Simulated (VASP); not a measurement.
The system is TiI2.

```xyz
3
Lattice="0.0000 3.6670 3.6670 3.6670 0.0000 3.6670 3.6670 3.6670 0.0000" Properties=species:S:1:pos:R:3 pbc="T T T"
Ti    0.0000    0.0000    0.0000
I     1.8335    1.8335    1.8335
I     5.5006    5.5006    5.5006
```

The cell comes from a database or a generator and needn't be the stable form of this composition.

```yaml
Program: VASP 6.6.1
Task: relaxation of cell and atoms
Functional: PBE
Potentials_or_basis: VASP PAW PBE potentials, release 64 (Ti_sv, I)
Cutoff: 600 eV
k_mesh: 6 × 6 × 6
Occupations: fermi-dirac, width 0.05 eV
Spin: no spin polarisation
```

At the start: pressure -2.8 GPa; volume 32.87 Å³/atom.

Question: Where does the relaxation end?

Answer: Over 3 steps the energy falls by 25.9 meV/atom and the volume is 30.14 Å³/atom (-8.3 %); space group Fm-3m (No. 225, to 0.05 Å).

Step by step:
```
step  energy change (eV)  largest force (eV/Å)  pressure (GPa)  volume (Å³)
   1              0.0000                0.0000           -2.76        98.62
   2             -0.0775                0.0000           -0.15        90.75
   3             -0.0777                0.0000           -0.02        90.41
```

Final structure:
```
Ti I
1.0
     0.00000    3.56235    3.56235
     3.56235    0.00000    3.56235
     3.56235    3.56235    0.00000
Ti I
1 2
Direct
  0.00000 0.00000 0.00000
  0.25000 0.25000 0.25000
  0.75000 0.75000 0.75000
```

The PBE cell relaxation behind this (3 atoms in its input) needed 46 s on one MPI rank of Intel Xeon 6975P-C (Granite Rapids). Launch command: `mpirun -np 1 vasp_std > vasp.out`. The host was shared with other jobs, which can slow a run.
